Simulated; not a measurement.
CsAgF₃: settings compared

The input file (plane waves):

```yaml
crystal:
  lattice:
    - [4.42749803, -0.07223337, 0.01511602]
    - [-0.07223337, 4.34713229, -0.0998544]
    - [0.01511602, -0.0998544, 4.4095437]
  atoms:
    - { symbol: Cs, position: [0.961857, 0.967126, 0.984881] }
    - { symbol: Ag, position: [0.536235, 0.46729, 0.475541] }
    - { symbol: F, position: [0.002963, 0.490921, 0.502968] }
    - { symbol: F, position: [0.521782, 0.98047, 0.483762] }
    - { symbol: F, position: [0.476441, 0.494985, 0.977735] }
kpoints:
  mp_grid: { grid: [4, 4, 4], shift: [0.5, 0.0, 0.0] }
magnetization:
  spin_polarized: false
scf:
  occupations: { method: fermi_dirac, width: 0.0165 }
hamiltonian:
  pseudopotentials: { kind: paw }
  xc: pbesol
basis:
  ecutwfc: 420
output:
  forces: true
  stress: true
  eigenvalues: true
  write_density: true
  write_potential: true
  elf: true
  volumetric_format: npy
```

Launch command:

```bash
dft run input.yaml --threads 1 --pin off --max-ram 2560MiB --backend cpu --events-out ev --progress --plain --runs-dir out
```

Origin of the cell: a known structure type with other elements, at an estimated volume, so it need not be a known compound.

Output of this run (shortened):

```
SCF iter   1: F=—  HF=-15510.050216 eV  Δρ=1.40e-2  dr2=1.06e-1
SCF iter   2: F=—  HF=-15510.048888 eV  Δρ=1.43e-2  dr2=9.11e-2  defer=35
SCF iter   3: F=—  HF=-15510.020751 eV  Δρ=2.03e-3  dr2=2.43e-3  defer=35
SCF iter   4: F=—  HF=-15510.020757 eV  Δρ=1.59e-3  dr2=1.95e-3  defer=35
SCF iter   5: F=—  HF=-15510.020613 eV  Δρ=1.19e-3  dr2=1.01e-3  defer=35
[… 2 lines left out …]
SCF iter   8: F=—  HF=-15510.020518 eV  Δρ=1.65e-4  dr2=2.06e-5  defer=35
SCF iter   9: F=—  HF=-15510.020516 eV  Δρ=6.99e-5  dr2=3.72e-6  defer=35
SCF iter  10: F=—  HF=-15510.020515 eV  Δρ=2.12e-5  dr2=3.17e-7  defer=35
SCF iter  11: F=—  HF=-15510.020515 eV  Δρ=1.20e-5  dr2=1.03e-7
SCF iter  12: F=-15510.020515 eV  HF=-15510.020515 eV  Δρ=5.64e-6  dr2=2.29e-8
SCF 1 converged in 12 iterations: F = -15510.020515 eV  dr2 = 2.29e-8
SCF converged after 12 iterations
Free energy (F): -15510.020515 eV
Harris-Foulkes:  -15510.020515 eV  (|F-HF|=1.75e-8)
Internal energy: -15510.016947 eV  (E = F + TS)
E sigma→0 (E₀):  -15510.018731 eV
Entropy (-TS):   -0.003568 eV (-0.714 meV/atom)
Fermi energy:    6.238610 eV
--- Per-component energies (eV) ---
  E_band       = -482.456410
  E_kinetic    = 1284.183160
  E_local      = -5578.059555  (includes V_loc(G=0)·N_el)
  E_nonlocal   = 338.219296
  E_hartree    = 2382.354693
  E_xc         = -590.889189
  E_vxc        = -662.914929  (∫ρ·V_xc dr)
  E_paw        = -9398.150106  (= ΣΔE_a)
  E_vpaw       = -628.598170  (= ΣTr[D̂ρ^β])
  E_aug_tail   = 0.006303  (compensation charges beyond the density's cutoff)
  E_ewald      = -3948.275776
  E_core_change = 0.594227  (= ΣΔE_core)
  E_smearing   = -0.003568  (= −TS)
  Σ components = -15510.020515   (vs F -15510.020515, Δ=0.00e0)
--- Forces (eV/Å), atoms counted from 1 ---
  atom   1  Cs     0.488484     0.199394     0.028886
  atom   2  Ag    -1.732100     0.733312     0.142517
  atom   3  F      1.094711    -0.202396    -0.213236
  atom   4  F     -0.091555    -0.481268    -0.016956
  atom   5  F      0.240437    -0.249045     0.058769
  max |Σ_I F_I| component: 2.22e-5 eV/Å
--- Stress (GPa, compression-positive) ---
        1.434025       1.058458       0.118516
        1.058458       1.842983       0.973255
        0.118516       0.973255       1.124672
  P = ⅓ Tr σ = 1.4672 GPa (14.672 kbar)
```

The same input was run again with these changes:

1. `scf.mixing.algorithm` default → msr1; `scf.mixing.beta` default → 0.2; `scf.mixing.ndim` default → 16
2. `accuracy` default → medium; `scf.eigensolver.kind` default → davidson
3. `kpoints.mp_grid.shift` [0.5, 0.0, 0.0] → [0.5, 0.5, 0.5]; `scf.occupations.width` 0.0165 → default; `scf.occupations.method` fermi_dirac → tetrahedron
4. `scf.eigensolver.kind` default → davidson; `scf.occupations.method` fermi_dirac → cold; `scf.occupations.width` 0.0165 → 0.05; `magnetization` { spin_polarized: false } → { spin_polarized: true } (starts: random); typed moments: Cs1 4, Ag2 2, F3 -1, F4 -0.5, F5 2

```csv
run,end,SCF iterations,P (GPa),max force component (eV/Å),gap on mesh (eV),moment (μB),ΔE(σ→0) (meV/atom)
base,converged,12,1.47,1.732,–,–,0
1,converged,12,1.47,1.732,–,–,0.00
2,converged,12,1.47,1.732,–,–,0.00
3,converged,10,1.32,1.750,–,–,-12.33
4,converged,18,1.48,1.709,–,0.28,-0.90
```

Energies are compared only where functional, datasets, charge and starting cell are the same.

Caveats of the base run: no moments, though an odd count or open d shells may carry them; the k mesh is coarse if the cell is a metal.

Run 3: forces and stress under tetrahedra may miss the slope of the energy.
Run 4: a starting moment was lost.

The base run ran for 7.6 s on 1 thread of Intel(R) Xeon(R) 6975P-C (Granite Rapids) (shared host), peak memory 0.47 GiB, from the program's own first density.
